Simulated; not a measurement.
The calculation used DFT PBE, scalar-relativistic, plane waves, PAW. Settings: cutoff 420 eV, Γ-centred meshes spaced at most about 0.3 Å⁻¹, and about 0.25 Å⁻¹ or finer for metals (2π included), Gaussian smearing. No spin polarisation.

Temperature and zero-point effects are left out.

Question: Which of these relaxed structures of Li3GeN2 is the lowest in energy?
A.

```
Li Ge N
1.0
     3.67328    0.00000    0.00000
     0.00000    3.67328    0.00000
     0.00000    0.00000    4.88944
Li Ge N
3 1 2
Direct
  0.50000 0.50000 0.00000
  0.00000 0.50000 0.41142
  0.50000 0.00000 0.58858
  0.00000 0.00000 0.00000
  0.00000 0.50000 0.80810
  0.50000 0.00000 0.19190
```

B.

```
Li Ge N
1.0
     4.93272    0.00000    0.00000
     0.00000    4.93272    0.00000
     0.00000    0.00000    4.93272
Li Ge N
6 2 4
Cartesian
  0.0000 2.4664 0.0000
  2.4664 0.0000 0.0000
  2.4664 2.4664 0.0000
  0.0000 2.4664 2.4664
  2.4664 0.0000 2.4664
  0.0000 0.0000 2.4664
  0.0000 0.0000 0.0000
  2.4664 2.4664 2.4664
  1.2332 3.6995 3.6995
  3.6995 1.2332 3.6995
  3.6995 3.6995 1.2332
  1.2332 1.2332 1.2332
```

C.

```
Li Ge N
1.0
    -1.51252    5.14885    1.96162
     1.51252   -5.14885    1.96162
     1.51252    5.14885   -1.96162
Li Ge N
3 1 2
Direct
  0.64740 0.91081 0.73659
  0.17422 0.91081 0.26341
  0.53132 0.03132 0.50000
  0.02368 0.02368 0.00000
  0.07049 0.44119 0.62930
  0.81189 0.44119 0.37070
```

Answer: B. The next of these, C, lies 73 meV/atom higher. Forms: B Pn-3m; C Imm2; A P-4m2. Counting N atoms around Ge and Li (those within 1.25 times the shortest such distance or 1.15 times the sum of covalent radii, 1.27 where that leaves under three; a plus sign parts nearer from farther groups; a slash parts the counts of unlike sites): B has Li 4, Ge 4; C has Li 2/3+1, Ge 4; A has Li 1/4, Ge 4. All come from invented guesses. The lowest form computed isn't among them: it has space group Cm (No. 8), 11.0 Å³/atom and lies 142 meV/atom below the best shown.

The k mesh leaves some 4 meV/atom of noise in the energy of each metallic cell. In Imm2, P-4m2 an odd number of electrons in the primitive cell allows no gap without spin; a larger cell or a magnetic state could open one. Cells relaxed within their symmetry can be saddle points. Some structure types and database cells were kept out of the candidates from the start, so a known form may be missing.
